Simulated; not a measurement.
The cell is RbBr (honeycomb monolayer); cell and atoms were relaxed with r2SCAN. The sheet's in-plane cell has a = 5.692 Å, b = 5.692 Å (γ = 120.0°), and its outermost atoms lie 0.01 Å apart along the normal. Around Rb lie 3 Br at 3.29 Å; around Br lie 3 Rb at 3.29 Å.

```
Rb Br
1.0
     5.69162    0.00000    0.00000
    -2.84581    4.92909    0.00000
     0.00000    0.00000   24.60000
Rb Br
1 1
Direct
  0.33333 0.66667 0.33350
  0.66667 0.33333 0.33317
```
Two periodic directions, a and b.

4 runs of the program on this cell differ in the functional (and in the settings that go with it). Levels are in eV from each run's valence top; v1 is the last filled band, c1 the first empty one.

Run A, mean stress 0.0 N/m (compression positive):
```
point     v5     v3     v1    c1    c2    c3
    Γ  -9.39  -0.18   0.00  5.02  6.05  6.38
    M  -9.40  -0.35  -0.01  6.70  6.77  7.03
    K  -9.42  -0.33  -0.01  6.66  7.10  7.11
```

Run B, mean stress 0.0 N/m (compression positive):
```
point     v5     v3     v1    c1    c2    c3
    Γ  -9.68  -0.20   0.00  5.26  6.32  6.82
    M  -9.70  -0.38  -0.01  6.93  7.05  7.27
    K  -9.71  -0.37  -0.01  7.08  7.27  7.39
```

Run C, mean stress 0.0 N/m (compression positive):
```
point     v5     v3     v1    c1    c2    c3
    Γ  -9.69  -0.20   0.00  5.97  6.89  7.29
    M  -9.71  -0.39  -0.01  7.64  7.76  7.94
    K  -9.73  -0.37  -0.01  7.82  7.98  8.10
```

Run D, mean stress -0.5 N/m (compression positive):
```
point     v5     v3     v1    c1    c2    c3
    Γ  -9.12  -0.22   0.00  4.18  5.66  6.11
    M  -9.13  -0.41  -0.01  5.91  5.99  6.38
    K  -9.15  -0.40  -0.01  5.90  6.25  6.36
```

Q: Match the runs to LDA, r2SCAN, HSE06, PBE0.

A: A is r2SCAN, B is HSE06, C is PBE0, D is LDA. In order of the gap: LDA 4.18, r2SCAN 5.02, HSE06 5.26, PBE0 5.97 eV.

The cell comes from a prototype generator: it can be a known phase or a hypothetical one. Spin polarisation is off.

Spin-orbit coupling is left out.

The stress of a hybrid is loosely converged in these runs.

Wall time of the runs with 2 atoms in the input: LDA single point, 3.4 s on 2 threads; r2SCAN relaxation, 3.7 s on one NVIDIA H100 GPU, with 2 threads; PBE band structure, 6.6 s on 2 threads; PBE relaxation, 7.7 s on one NVIDIA H100 GPU, with 2 threads; r2SCAN single point, 11 s on 2 threads; PBE0 single point, 27 s on one NVIDIA H100 GPU, with 2 threads; HSE06 single point, 28 s on one NVIDIA H100 GPU, with 2 threads. They ran on 2 threads of AMD EPYC 7R13 (Zen 3), plus one NVIDIA H100 GPU for 4 of the runs. Each time covers all that its run computed. The hosts were shared, and the program was a development build.
